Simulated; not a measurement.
All numbers below come from an electronic-structure code, DFT PBE, scalar-relativistic, plane waves, PAW. All cells share a 420 eV cutoff and Γ-centred k meshes spaced about 0.3 Å⁻¹ or finer (0.25 for metals, 2π included). Collinear spin where magnetic atoms keep a moment.

All energies are static (0 K, no zero-point motion).

Two forms of NiO5 were relaxed alike.

A. (ferromagnetic moments up to 0.8 μB)

```
Ni O
1.0
    -1.32196    1.32196   12.85046
     1.32196   -1.32196   12.85046
     1.32196    1.32196  -12.85046
Ni O
1 5
Direct
  0.00000 0.00000 0.00000
  0.13937 0.13937 0.00000
  0.18677 0.18677 0.00000
  0.86063 0.86063 0.00000
  0.81323 0.81323 0.00000
  0.50000 0.50000 0.00000
```

B. (ferromagnetic moments up to 1.0 μB)

```
Ni O
1.0
     1.75330   -4.94688    0.00000
     1.75330    4.94688    0.00000
     0.00000    0.00000    3.97019
Ni O
1 5
Direct
  0.50000 0.50000 0.00000
  0.67616 0.32384 0.34314
  0.32384 0.67616 0.34314
  0.32384 0.67616 0.65686
  0.67616 0.32384 0.65686
  0.00000 0.00000 0.00000
```

Problem. Which is lower in energy, and by how much?

Solution. They are level within the accuracy (5 meV/atom apart, with A the lower in these runs). A has space group I4/mmm (No. 139), 15.0 Å³/atom and no gap on its mesh; B has space group Cmmm (No. 65), 11.5 Å³/atom and no gap. Counting O atoms around Ni (those within 1.25 times the shortest such distance or 1.15 times the sum of covalent radii, 1.27 where that leaves under three; a plus sign parts nearer from farther groups), A has Ni 4 and B has Ni 2+4. A and B both hold O–O pairs. In A, Ni is surrounded by 4 O at 1.87 Å; around O on a site of symmetry 4mm lies 1 O at 1.22 Å; around O on a second site of symmetry 4mm lies 1 O at 1.22 Å; 1 more site not described. In B, Ni has 2 O at 1.75 Å and 4 O at 2.21 Å; O on a site of symmetry m has 1 O at 1.25 Å and 1 Ni at 2.21 Å; O on a site of symmetry mmm has 2 Ni at 1.75 Å. Both come from trial cells of a structure search.

For metals, differences of a few meV/atom aren't resolved. No dispersion correction is applied, so the spacing and binding between layers, chains or molecules are poorly described (I4/mmm, Cmmm), and this can change margins and order among such cells. No Hubbard U is applied to the open shell of Ni. The magnetic state reached may not be the lowest. In such compounds a missing gap is often an artefact of a semilocal functional without U, since the open shell pins the Fermi level. Cells relaxed within their symmetry can be saddle points. Some structure types and database cells were kept out of the candidates from the start, so a known form may be missing.

Cost: of two of the runs behind this (PBE cell relaxation; inputs of 6 atoms), the shorter took 3.8 min of wall time and the longer 18 min, on one thread of Intel Xeon 6975P-C (Granite Rapids). Launch command: `dft run input.yaml --threads 1 --pin off --max-ram 2560MiB --backend cpu --events-out ev --progress --plain --runs-dir out`. The hosts were shared with other jobs. The program was a development build.
